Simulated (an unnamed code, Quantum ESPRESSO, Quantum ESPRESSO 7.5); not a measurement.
## Work function of Y(0001), 4 layers, one monolayer of B on top sites

How much energy does it take to lift an electron out of Y(0001), 4 layers, one monolayer of B on top sites, and how far do the settings matter?

Main program and level: Quantum ESPRESSO 7.5; plane-wave DFT, PBE, GBRV ultrasoft pseudopotentials (geometry and cross-check by the unnamed code with PAW datasets; geometry under PBE).

**1. Set-up**

The cell holds 5 atoms: 4 Y and 1 B. Its edges and angles: a = 3.650 Å, b = 3.650 Å, c = 27.601 Å, α = 90.0°, β = 90.0°, γ = 60.0°. It derives from Y. Vacuum lies along c.

Structure file:

```
CELL_PARAMETERS angstrom
3.65000 0.00000 0.00000
1.82500 3.16099 0.00000
0.00000 0.00000 27.60122
ATOMIC_POSITIONS crystal
Y 0.66667 0.66667 0.30071
Y 0.00000 0.00000 0.40459
Y 0.66667 0.66667 0.50846
Y 0.00000 0.00000 0.61234
B 0.00000 0.00000 0.71161
```

**2. Geometry from the unnamed code**

The geometry comes first, from a plane-wave PAW code, so that the later runs on this slab share one structure.

Contents of input.yaml:

```yaml
crystal:
  lattice:
    - [3.65, 0.0, 0.0]
    - [1.825, 3.1609927238, 0.0]
    - [0.0, 0.0, 27.601225]
  atoms:
    - { symbol: "Y", position: [0.6666666667, 0.6666666667, 0.3007112909] }
    - { symbol: "Y", position: [0.0, 0.0, 0.4045862095] }
    - { symbol: "Y", position: [0.6666666667, 0.6666666667, 0.5084611281] }
    - { symbol: "Y", position: [0.0, 0.0, 0.6123360467] }
    - { symbol: B, position: [0.0, 0.0, 0.711607003] }
kpoints:
  mp_grid: { grid: [6, 6, 1] }
hamiltonian:
  xc: pbe
scf:
  occupations: { method: fermi_dirac, width: 0.1 }
  convergence: { dr2_threshold: 1.0e-08 }
efield:
  axis: 3
  dipole_correction: true
  ramp_position: 0.97
  ramp_width: 0.04
relax:
  f_tol: 0.01
  constraints: [{ sites: [0, 1] }]
output:
  write_potential: true
  write_density: true
  volumetric_format: npy
```

The run is started by

```
> dft run input.yaml --threads 2 --pin off --max-ram 4096MiB --backend cpu --events-out ev --progress --plain --runs-dir out
```

Numbers of over 12 decimals in the logs are rounded to 6 here.

The log of the run:

```text
Engine: dft, aarch64-unknown-linux-gnu
Pseudopotentials: kind: paw
Pseudopotential: Y, paw, valence charge 11, recommended cutoff 420 eV (normal), Y.paw
Pseudopotential: B, paw, valence charge 3, recommended cutoff 420 eV (normal), B.paw
Functional definition: PBE
  parameter kappa = 0.804
  parameter beta = 0.066725
  exchange = pbe_x(kappa = kappa, mu = beta*pi^2/3)
  correlation = pbe_c(beta = beta)
Crystal: 5 atoms, lattice volume = 318.453 Å³
Basis set: ecut = 420 eV, 6105 PW (Γ), exchange–correlation on 50×50×384 points (8 copies of the dense FFT grid, shifted against one another)
Bands: 29, of which v1, the nominal top of the filled ones, is band 24 counted from 1 (23 counted from 0)
Symmetry: 6 space group operations
Space group: P3m1 (ITA 156), of the structure as read, at distance tolerance 6.8e-5 Å
k-points: 7 of 36 (time reversal used)
Non-local potential: Y, projectors of the file, l = 0: 3, l = 1: 2, l = 2: 2, l = 3: 1
Non-local potential: B, projectors of the file, l = 0: 2, l = 1: 2, l = 2: 1
PAW form: soft (Blöchl's): semilocal exchange-correlation on the pseudo side does not see the compensation charge
PAW one-centre angular grid: Y, 590 points (default); XC on 64 Gauss nodes
PAW one-centre angular grid: B, 110 points (default); XC on 64 Gauss nodes
Initial density: superposition of atomic densities (neutral atoms: chi_scale 0, normalization atom), corrected by the library's trained network
Initial wavefunctions: pseudopotential atomic-orbital guess
Functional: x = pbe(κ = 0.804, μ = 0.219515), c = pbe(β = 0.066725)
SCF iter   1: F=—  HF=-15545.445525 eV  |F-HF|=—  |Δ(HF+E_count)|=         —  Δρ=1.43e-2  dr2=3.58e1  ethr=1.77e-3  p=-0.111 e·Å  D=-6.31e-2 V/Å  ΔV_dip=1.74 eV  dr2_dipole=2.24e1  V_vac-E_F(+/−)=4.91/3.17 eV  ⟨swp⟩=8.7  Hψ=1041  notcnv=0
efield: sawtooth ramp at fractional position 0.9700 (set: `efield.ramp_position`, or a place that a band, a saddle search or an elastic batch's reference lends), width 0.0400; the density the first Hamiltonian is built on has a dipole p = -0.111 e·Å; the dipole correction subtracts the counter field D = -6.31e-2 V/Å, which shifts the + side's vacuum level by +1.74 eV against the − side's; the planar-averaged density in the ramp window peaks in size at 3.8e-5 e/Å³
preconditioner: auto → LDOS  [metal: Δε(μ)=0.141 eV  Ē_g=2.392 eV  σ=0.100 eV  W_gap=0.34  n_scr=16 (ndim 8)  ℏωp=8.1 eV  f_vac=0.437  D(μ)=8.51/eV (n_scr^D=72)  β→1.0]
SCF iter   2: F=—  HF=-15545.124367 eV  |F-HF|=—  |Δ(HF+E_count)|=   3.21e-1  Δρ=3.92e-3  dr2=1.68e0  ethr=1.77e-3  p=-0.138 e·Å  D=-7.86e-2 V/Å  ΔV_dip=2.17 eV  dr2_dipole=1.07e0  V_vac-E_F(+/−)=5.39/3.22 eV  ⟨swp⟩=8.1  Hψ=1372  notcnv=0
automatic band count: the SCF goes on with 34 bands, as 29 were too few: the levels above may hold too much charge
SCF iter   3: F=—  HF=-15545.105948 eV  |F-HF|=—  |Δ(HF+E_count)|=   1.84e-2  Δρ=9.38e-4  dr2=6.02e-2  ethr=1.77e-3  p=-0.126 e·Å  D=-7.17e-2 V/Å  ΔV_dip=1.98 eV  dr2_dipole=3.27e-2  V_vac-E_F(+/−)=5.27/3.29 eV  ⟨swp⟩=1.0  Hψ=294  notcnv=0
SCF iter   4: F=—  HF=-15545.105019 eV  |F-HF|=—  |Δ(HF+E_count)|=   9.29e-4  Δρ=3.28e-4  dr2=2.22e-3  ethr=1.28e-4  p=-0.123 e·Å  D=-6.97e-2 V/Å  ΔV_dip=1.92 eV  dr2_dipole=1.31e-3  V_vac-E_F(+/−)=5.24/3.32 eV  ⟨swp⟩=1.3  Hψ=240  notcnv=0
SCF iter   5: F=—  HF=-15545.104828 eV  |F-HF|=—  |Δ(HF+E_count)|=   1.91e-4  Δρ=1.13e-4  dr2=1.11e-4  ethr=4.72e-6  p=-0.119 e·Å  D=-6.77e-2 V/Å  ΔV_dip=1.87 eV  dr2_dipole=2.39e-5  V_vac-E_F(+/−)=5.21/3.34 eV  ⟨swp⟩=2.0  Hψ=300  notcnv=0
SCF iter   6: F=—  HF=-15545.104820 eV  |F-HF|=—  |Δ(HF+E_count)|=   8.08e-6  Δρ=4.36e-5  dr2=2.48e-5  ethr=2.35e-7  p=-0.117 e·Å  D=-6.68e-2 V/Å  ΔV_dip=1.84 eV  dr2_dipole=1.08e-6  V_vac-E_F(+/−)=5.20/3.36 eV  ⟨swp⟩=2.0  Hψ=359  notcnv=0
SCF iter   7: F=—  HF=-15545.104834 eV  |F-HF|=—  |Δ(HF+E_count)|=   1.41e-5  Δρ=1.82e-5  dr2=5.38e-6  ethr=5.29e-8  p=-0.117 e·Å  D=-6.64e-2 V/Å  ΔV_dip=1.83 eV  dr2_dipole=4.95e-7  V_vac-E_F(+/−)=5.19/3.36 eV  ⟨swp⟩=2.6  Hψ=361  notcnv=0
SCF iter   8: F=—  HF=-15545.105014 eV  |F-HF|=—  |Δ(HF+E_count)|=   1.80e-4  Δρ=8.82e-6  dr2=7.25e-7  ethr=1.14e-8  p=-0.116 e·Å  D=-6.62e-2 V/Å  ΔV_dip=1.83 eV  dr2_dipole=1.28e-8  V_vac-E_F(+/−)=5.19/3.36 eV  ⟨swp⟩=2.1  Hψ=362  notcnv=0
SCF iter   9: F=—  HF=-15545.105014 eV  |F-HF|=—  |Δ(HF+E_count)|=   2.40e-8  Δρ=3.03e-6  dr2=1.11e-7  ethr=1.54e-9  p=-0.116 e·Å  D=-6.61e-2 V/Å  ΔV_dip=1.82 eV  dr2_dipole=1.80e-8  V_vac-E_F(+/−)=5.19/3.36 eV  ⟨swp⟩=2.0  Hψ=369  notcnv=0
SCF iter  10: F=-15545.105014 eV  HF=-15545.105014 eV  |F-HF|=2.86e-9  |Δ(HF+E_count)|=   2.71e-8  Δρ=9.29e-7  dr2=7.22e-9  ethr=2.13e-11  p=-0.116 e·Å  D=-6.61e-2 V/Å  ΔV_dip=1.82 eV  dr2_dipole=3.18e-10  V_vac-E_F(+/−)=5.19/3.36 eV  ⟨swp⟩=7.6  Hψ=1557  notcnv=0
SCF 1 converged in 10 iterations: F = -15545.105014 eV  dr2 = 7.22e-9
  greatest PAW one-centre occupation: 0.994 electrons in one spin orbital (limit 2), on the Y atom at site 2 (counted from 0), in its partial waves of l = 0
relax step   1: F+E_penalty+E_count = -15545.10501429 eV  Δ(F+E_penalty+E_count) = +0.000e0 eV  max|allowed force component| = 7.372e-1 eV/Å  Δτ_max = 0.0000 Å  (10 SCF iters, accepted)
Bands: 34, of which v1, the nominal top of the filled ones, is band 24 counted from 1 (23 counted from 0)
Initial density: handed on by an earlier stage of this run
Initial wavefunctions: those handed on with the density
SCF iter   1: F=—  HF=-15545.316561 eV  |F-HF|=—  |Δ(HF+E_count)|=         —  Δρ=7.48e-3  dr2=6.52e0  ethr=3.10e-3  p=-0.116 e·Å  D=-6.61e-2 V/Å  ΔV_dip=1.82 eV  dr2_dipole=3.41e0  V_vac-E_F(+/−)=5.25/3.42 eV  ⟨swp⟩=3.7  Hψ=563  notcnv=0
efield: sawtooth ramp at fractional position 0.9700 (set: `efield.ramp_position`, or a place that a band, a saddle search or an elastic batch's reference lends), width 0.0400; the density the first Hamiltonian is built on has a dipole p = -0.116 e·Å; the dipole correction subtracts the counter field D = -6.61e-2 V/Å, which shifts the + side's vacuum level by +1.82 eV against the − side's; the planar-averaged density in the ramp window peaks in size at 7.2e-7 e/Å³
preconditioner: auto → LDOS  [metal: Δε(μ)=0.042 eV  Ē_g=2.951 eV  σ=0.100 eV  W_gap=0.10  n_scr=16 (ndim 8)  ℏωp=8.1 eV  f_vac=0.449  D(μ)=9.54/eV (n_scr^D=86)  β→1.0]
SCF iter   2: F=—  HF=-15545.234708 eV  |F-HF|=—  |Δ(HF+E_count)|=   8.19e-2  Δρ=3.29e-3  dr2=1.52e-1  ethr=3.10e-3  p=-0.123 e·Å  D=-7.01e-2 V/Å  ΔV_dip=1.93 eV  dr2_dipole=3.83e-2  V_vac-E_F(+/−)=5.27/3.34 eV  ⟨swp⟩=1.9  Hψ=305  notcnv=0
[...]
SCF iter   4: F=—  HF=-15545.232950 eV  |F-HF|=—  |Δ(HF+E_count)|=   1.55e-3  Δρ=1.78e-4  dr2=2.57e-4  ethr=1.60e-6  p=-0.115 e·Å  D=-6.55e-2 V/Å  ΔV_dip=1.81 eV  dr2_dipole=3.61e-5  V_vac-E_F(+/−)=5.16/3.35 eV  ⟨swp⟩=2.4  Hψ=390  notcnv=0
SCF iter   5: F=—  HF=-15545.232993 eV  |F-HF|=—  |Δ(HF+E_count)|=   4.29e-5  Δρ=8.04e-5  dr2=9.90e-5  ethr=3.92e-8  p=-0.115 e·Å  D=-6.52e-2 V/Å  ΔV_dip=1.80 eV  dr2_dipole=3.10e-5  V_vac-E_F(+/−)=5.16/3.36 eV  ⟨swp⟩=3.0  Hψ=407  notcnv=0
SCF iter   6: F=—  HF=-15545.233189 eV  |F-HF|=—  |Δ(HF+E_count)|=   1.96e-4  Δρ=3.65e-5  dr2=1.76e-5  ethr=1.51e-8  p=-0.114 e·Å  D=-6.50e-2 V/Å  ΔV_dip=1.79 eV  dr2_dipole=1.97e-6  V_vac-E_F(+/−)=5.15/3.36 eV  ⟨swp⟩=2.3  Hψ=366  notcnv=0
SCF iter   7: F=—  HF=-15545.233188 eV  |F-HF|=—  |Δ(HF+E_count)|=   1.19e-6  Δρ=7.23e-6  dr2=4.06e-7  ethr=2.69e-9  p=-0.114 e·Å  D=-6.50e-2 V/Å  ΔV_dip=1.79 eV  dr2_dipole=1.63e-9  V_vac-E_F(+/−)=5.15/3.36 eV  ⟨swp⟩=2.7  Hψ=414  notcnv=0
SCF iter   8: F=—  HF=-15545.233188 eV  |F-HF|=—  |Δ(HF+E_count)|=   1.25e-7  Δρ=2.84e-6  dr2=1.65e-7  ethr=6.21e-11  p=-0.114 e·Å  D=-6.50e-2 V/Å  ΔV_dip=1.79 eV  dr2_dipole=3.09e-8  V_vac-E_F(+/−)=5.15/3.36 eV  ⟨swp⟩=3.0  Hψ=430  notcnv=0
SCF iter   9: F=-15545.233188 eV  HF=-15545.233188 eV  |F-HF|=2.81e-9  |Δ(HF+E_count)|=   3.69e-9  Δρ=5.90e-7  dr2=3.88e-9  ethr=1.53e-12  p=-0.114 e·Å  D=-6.49e-2 V/Å  ΔV_dip=1.79 eV  dr2_dipole=3.75e-11  V_vac-E_F(+/−)=5.15/3.36 eV  ⟨swp⟩=7.0  Hψ=1462  notcnv=0
SCF 3 converged in 9 iterations: F = -15545.233188 eV  dr2 = 3.88e-9
relax step   3: F+E_penalty+E_count = -15545.23318792 eV  Δ(F+E_penalty+E_count) = -5.817e-3 eV  max|allowed force component| = 1.987e-1 eV/Å  Δτ_max = 0.1684 Å  (9 SCF iters, accepted)
[...]
relax step   4: F+E_penalty+E_count = -15545.23709316 eV  Δ(F+E_penalty+E_count) = -3.905e-3 eV  max|allowed force component| = 1.356e-2 eV/Å  Δτ_max = 0.0277 Å  (10 SCF iters, accepted)
SCF iter   1: F=—  HF=-15545.236972 eV  |F-HF|=—  |Δ(HF+E_count)|=         —  Δρ=1.79e-4  dr2=1.59e-3  ethr=8.86e-5  p=-0.115 e·Å  D=-6.53e-2 V/Å  ΔV_dip=1.80 eV  dr2_dipole=8.11e-5  V_vac-E_F(+/−)=5.16/3.36 eV  ⟨swp⟩=1.0  Hψ=350  notcnv=0
efield: sawtooth ramp at fractional position 0.9700 (set: `efield.ramp_position`, or a place that a band, a saddle search or an elastic batch's reference lends), width 0.0400; the density the first Hamiltonian is built on has a dipole p = -0.115 e·Å; the dipole correction subtracts the counter field D = -6.53e-2 V/Å, which shifts the + side's vacuum level by +1.80 eV against the − side's; the planar-averaged density in the ramp window peaks in size at 6.5e-7 e/Å³
preconditioner: auto → LDOS  [metal: Δε(μ)=0.072 eV  Ē_g=2.940 eV  σ=0.100 eV  W_gap=0.18  n_scr=16 (ndim 8)  ℏωp=8.1 eV  f_vac=0.455  D(μ)=9.85/eV (n_scr^D=86)  β→1.0]
SCF iter   2: F=—  HF=-15545.236921 eV  |F-HF|=—  |Δ(HF+E_count)|=   5.14e-5  Δρ=8.03e-5  dr2=6.68e-5  ethr=3.38e-6  p=-0.115 e·Å  D=-6.52e-2 V/Å  ΔV_dip=1.80 eV  dr2_dipole=1.65e-5  V_vac-E_F(+/−)=5.16/3.36 eV  ⟨swp⟩=1.0  Hψ=294  notcnv=0
SCF iter   3: F=—  HF=-15545.236930 eV  |F-HF|=—  |Δ(HF+E_count)|=   9.55e-6  Δρ=5.31e-5  dr2=3.96e-5  ethr=1.42e-7  p=-0.115 e·Å  D=-6.52e-2 V/Å  ΔV_dip=1.80 eV  dr2_dipole=7.24e-6  V_vac-E_F(+/−)=5.16/3.36 eV  ⟨swp⟩=2.0  Hψ=297  notcnv=0
SCF iter   4: F=—  HF=-15545.236924 eV  |F-HF|=—  |Δ(HF+E_count)|=   5.71e-6  Δρ=1.34e-5  dr2=1.74e-6  ethr=8.42e-8  p=-0.115 e·Å  D=-6.52e-2 V/Å  ΔV_dip=1.80 eV  dr2_dipole=5.23e-7  V_vac-E_F(+/−)=5.16/3.36 eV  ⟨swp⟩=1.9  Hψ=252  notcnv=0
SCF iter   5: F=—  HF=-15545.237106 eV  |F-HF|=—  |Δ(HF+E_count)|=   1.82e-4  Δρ=6.14e-6  dr2=5.40e-7  ethr=3.71e-9  p=-0.115 e·Å  D=-6.52e-2 V/Å  ΔV_dip=1.80 eV  dr2_dipole=9.93e-8  V_vac-E_F(+/−)=5.16/3.36 eV  ⟨swp⟩=2.0  Hψ=290  notcnv=0
SCF iter   6: F=—  HF=-15545.237106 eV  |F-HF|=—  |Δ(HF+E_count)|=   1.07e-7  Δρ=1.31e-6  dr2=1.52e-8  ethr=1.15e-9  p=-0.115 e·Å  D=-6.52e-2 V/Å  ΔV_dip=1.80 eV  dr2_dipole=3.30e-9  V_vac-E_F(+/−)=5.16/3.36 eV  ⟨swp⟩=2.3  Hψ=309  notcnv=0
SCF iter   7: F=-15545.237106 eV  HF=-15545.237106 eV  |F-HF|=1.44e-9  |Δ(HF+E_count)|=   2.38e-9  Δρ=5.02e-7  dr2=1.79e-9  ethr=2.13e-11  p=-0.115 e·Å  D=-6.52e-2 V/Å  ΔV_dip=1.80 eV  dr2_dipole=2.37e-10  V_vac-E_F(+/−)=5.16/3.36 eV  ⟨swp⟩=8.6  Hψ=1348  notcnv=0
SCF 5 converged in 7 iterations: F = -15545.237106 eV  dr2 = 1.79e-9
relax step   5: F+E_penalty+E_count = -15545.23710631 eV  Δ(F+E_penalty+E_count) = -1.315e-5 eV  max|allowed force component| = 5.419e-3 eV/Å  Δτ_max = 0.0038 Å  (7 SCF iters, accepted)
NSCF: frozen V_eff on 7 k-points
the band table was solved once a step of the walk had ended and its energy, with any forces and stress, was formed, with the checks that follow a solve (1051 applications of the Hamiltonian). They found nothing against the state; the energy, forces and stress were not computed again (output.eigenvalues in the input reference)
WARN: The input density's exchange-correlation potential varies sharply where the density is thin. Do not read a vacuum level from v_tot or v_xc, or from such a field of the output density. On a cell that repeats whose density bears no net charge and no dipole along the vacuum's axis use v_es (v_loc + v_h of the components); under efield.dipole_correction with no amplitude use v_es + v_field, which holds any external [...]
SCF converged after 7 iterations
Free energy (F): -15545.237106 eV
Harris-Foulkes:  -15545.237106 eV  (|F-HF|=1.44e-9)
Internal energy: -15544.923002 eV  (E = F + TS)
E sigma→0 (E₀):  -15545.080054 eV
Entropy (-TS):   -0.314104 eV (-62.821 meV/atom)
Fermi energy:    1.738969 eV
Dipole field:    D = -0.065215 V/Å  (p = -0.114771 e·Å, saw-weighted, corrected)
Work function:   Φ+ = 5.1583 eV   Φ− = 3.3583 eV
Levels:          The Fermi level and band energies are counted from a zero that moves with the ramp; work functions are not
--- Per-component energies (eV) ---
  E_band       = -828.076576
  E_kinetic    = 1248.438022
  E_local      = -27368.285016  (includes V_loc(G=0)·N_el)
  E_nonlocal   = 217.139289
  E_hartree    = 13057.012447
  E_xc         = -716.426648
  E_vxc        = -822.309034  (∫ρ·V_xc dr)
  E_paw        = -11379.745808  (= ΣΔE_a)
  E_vpaw       = -215.539730  (= ΣTr[D̂ρ^β])
  E_aug_tail   = 0.000012  (compensation charges beyond the density's cutoff)
  E_efield     = 0.003742  (sawtooth field / dipole correction)
  E_vefield    = -1.545317  (∫n·V_field dr)
  E_ewald      = 9396.940956
  E_smearing   = -0.314104  (= −TS)
  E_closure    = -0.000000  (closes the sum)
  Σ components = -15545.237106   (vs F -15545.237106, Δ=0.00e0)
--- Forces (eV/Å), atoms counted from 1 ---
  atom   1  Y     -0.00000000     0.00000000     0.17111339
  atom   2  Y      0.00000000    -0.00000000    -0.17248170
  atom   3  Y      0.00000000     0.00000000     0.00541863
  atom   4  Y     -0.00000000    -0.00000000    -0.00340995
  atom   5  B      0.00000000     0.00000000    -0.00062877
  max |Σ_I F_I| component: 1.16e-5 eV/Å
--- Band table (eV; the first three rows and the last of 7) ---
  k-point 0: bands = [... 20 lower, -0.1474, 1.5633, 1.9063, 2.5529, 3.0064, 3.3056, 3.3056, 3.4372, ... 6 higher]
  k-point 1: bands = [... 20 lower, 0.3642, 1.6617, 1.8866, 2.1721, 2.5448, 2.6554, 2.8706, 3.0593, ... 6 higher]
  k-point 2: bands = [... 20 lower, 0.9440, 1.2876, 1.4855, 1.7240, 1.8954, 2.1200, 2.3338, 2.9008, ... 6 higher]
  k-point 6: bands = [... 20 lower, 1.2492, 1.3415, 1.4204, 1.4860, 1.5914, 1.6716, 2.1453, 2.2324, ... 6 higher]
--- Relaxed structure (5 steps of the walk, 5 accepted, 0 SCFs on fresh bases) ---
  F+E_penalty+E_count = -15545.23710631 eV   max|allowed force component| = 5.419e-3 eV/Å
  atoms:
    - { symbol: Y, position: [0.666667, 0.666667, 0.3007112909] }
    - { symbol: Y, position: [0, 0, 0.404586] }
    - { symbol: Y, position: [0.666667, 0.666667, 0.508986] }
    - { symbol: Y, position: [0, 0, 0.610171] }
    - { symbol: B, position: [0, 0, 0.699451] }
```

Run time: 32 s. Hardware: 2 threads of Arm Neoverse N1, shared host; peak memory 0.5 GiB; 62 s of CPU time.

The steps of the relaxation:

```csv
step,energy less that of the first step (eV),largest force component (eV/Å)
1,0.0000,0.7372
2,-0.1224,0.2098
3,-0.1282,0.1987
4,-0.1321,0.0136
5,-0.1321,0.0054
```

Forces are held to the 6 operations that the run works with; a distortion that breaks them can't arise in this run.

The atoms that moved most (Å):

```csv
atom,dx,dy,dz,length
B5,0.000,0.000,-0.336,0.336
Y4,0.000,0.000,-0.060,0.060
Y3,0.000,0.000,0.014,0.014
```

Final coordinates:

```xyz
5
Lattice="3.6500 0.0000 0.0000 1.8250 3.1610 0.0000 0.0000 0.0000 27.6012" Properties=species:S:1:pos:R:3
Y     3.6500    2.1073    8.3000
Y     0.0000    0.0000   11.1671
Y     3.6500    2.1073   14.0486
Y     0.0000    0.0000   16.8415
B     0.0000    0.0000   19.3057
```

The relaxation lowers the energy by 26 meV an atom. Held were the atoms numbered 1 and 2; the forces quoted are those on the free ones.

This step gave:

```
free energy                     : -15545.2371 eV
energy at zero smearing         : -15545.0801 eV
smearing term TS                : 0.3141 eV
Fermi energy                    : 1.739 eV
symmetry operations             : 6
work function of the upper face : 5.158 eV
work function of the lower face : 3.358 eV
dipole along the normal         : -0.1148 e·Å
```

[end of part 1 of 6]

[Logs are printed without paths, hosts, clocks, repeated set-up lines and the standing remarks that a program may print on its own settings, such as how far it seeks lower states.]

[Hosts, paths, dates, database ids (printed as entryN), source tags and the programs' standing remarks are cut or masked in the printed files.]

[Maps of the electrostatic potential energy from the unnamed code leave out the sawtooth potential of an applied field or a dipole correction, so their vacuum need not be flat; planar profiles and work functions include it.]
